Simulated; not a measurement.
## Is this InGaP2 stable against decomposition?

Computed with DFT PBE, scalar-relativistic, plane waves, PAW. All cells share a 420 eV cutoff and Γ-centred k meshes spaced at most about 0.3 Å⁻¹ (2π included). No spin polarisation.

The zero of energy is the elements' standard structures at the same level; no fitted shifts are applied. The references include black phosphorus.

All energies are static (0 K, no zero-point motion). The reference form of P is held partly by dispersion forces, which this level lacks.

The competitors are the elements and 6 reference phases of this chemical system (from databases or known types: GaP, In3Ga, InGa, InGaP2, InP, InP3), relaxed at the same level; other known phases may be missing.

The candidate was reached from: In and Ga ordered on zinc blende sites.

```cif
data_structure
_symmetry_space_group_name_H-M 'P-4m2'
_symmetry_Int_Tables_number 115
_cell_length_a 4.0424
_cell_length_b 4.0424
_cell_length_c 5.7663
_cell_angle_alpha 90.000
_cell_angle_beta 90.000
_cell_angle_gamma 90.000
_cell_volume 94.23
loop_
_atom_site_label
_atom_site_type_symbol
_atom_site_symmetry_multiplicity
_atom_site_Wyckoff_symbol
_atom_site_fract_x
_atom_site_fract_y
_atom_site_fract_z
_atom_site_occupancy
In1 In 1 a 0.00000 0.00000 0.00000 1
Ga1 Ga 1 c 0.50000 0.50000 0.50000 1
P1 P 2 g 0.00000 0.50000 0.72917 1
```

Task: Into what would it decompose?

Result: Its formation energy is -0.313 eV/atom. The lowest competing mixture at this composition is this:

| phase | space group | source | share of atoms | ΔE_f (eV/atom) |
| --- | --- | --- | --- | --- |
| GaP | F-43m (No. 216) | Materials Project | 0.5000 | -0.432 |
| InP | F-43m (No. 216) | Materials Project | 0.5000 | -0.245 |

The mixture lies at -0.339 eV/atom, and the candidate lies 26 meV/atom above it (25 meV/atom from unrounded values). The candidate matches no cell in the subsets of the Crystallography Open Database and the Materials Project at hand. That margin is within the range where metastable phases are often made. Whether it is a true minimum wasn't tested by phonons.
